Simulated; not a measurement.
Method: DFT PBE, scalar-relativistic, plane waves, PAW. Settings: cutoff 420 eV, Γ-centred meshes spaced at most about 0.3 Å⁻¹, and about 0.25 Å⁻¹ or finer for metals (2π included), Gaussian smearing. No spin polarisation.

All energies are static (0 K, no zero-point motion).

Question: Order these relaxed structures of AlB₃P₄ by energy, lowest first, with the energy over the lowest of them.
1.

```
Al B P
1.0
     3.33749    0.00000    0.00000
    -1.66874    2.89035    0.00000
     0.00000    0.00000   11.40631
Al B P
1 3 4
Cartesian
  0.0000 1.9269 5.7530
  0.0000 1.9269 0.0209
  1.6687 0.9634 2.6513
  1.6687 0.9634 8.7817
  0.0000 1.9269 2.0169
  0.0000 1.9269 8.1412
  1.6687 0.9634 4.6277
  1.6687 0.9634 10.7812
```

2.

```
Al B P
1.0
    -2.40506    2.40506    4.78072
     2.40506   -2.40506    4.78072
     2.40506    2.40506   -4.78072
Al B P
1 3 4
Direct
  0.00000 0.00000 0.00000
  0.50000 0.50000 0.00000
  0.25000 0.75000 0.50000
  0.75000 0.25000 0.50000
  0.58819 0.58819 0.44550
  0.14269 0.14269 0.55449
  0.85732 0.41181 0.00000
  0.41181 0.85732 0.00000
```

3.

```
Al B P
1.0
     4.81517    0.00000    0.00000
     0.00000    4.81517    0.00000
     0.00000    0.00000    4.81517
Al B P
1 3 4
Direct
  0.00000 0.00000 0.00000
  0.00000 0.50000 0.50000
  0.50000 0.00000 0.50000
  0.50000 0.50000 0.00000
  0.26842 0.26842 0.73158
  0.26842 0.73158 0.26842
  0.73158 0.26842 0.26842
  0.73158 0.73158 0.73158
```

Answer: 2 (0 meV/atom), 1 (29 meV/atom), 3 (62 meV/atom). Forms: cell 2 I-42m; cell 1 P3m1; cell 3 P-43m. Counting P atoms around Al and B (those within 1.25 times the shortest such distance or 1.15 times the sum of covalent radii): cell 2 has Al 4, B 4; cell 1 has Al 4, B 4; cell 3 has Al 4, B 4. All come from invented guesses. The lowest form computed isn't among them: it has Al and B ordered on zinc blende sites, space group P-4m2 (No. 115), 13.8 Å³/atom and lies 21 meV/atom below the best shown.

For metals, differences of a few meV/atom aren't resolved. Cells relaxed within their symmetry can be saddle points. Some structure types and database cells were kept out of the candidates from the start, so a known form may be missing.
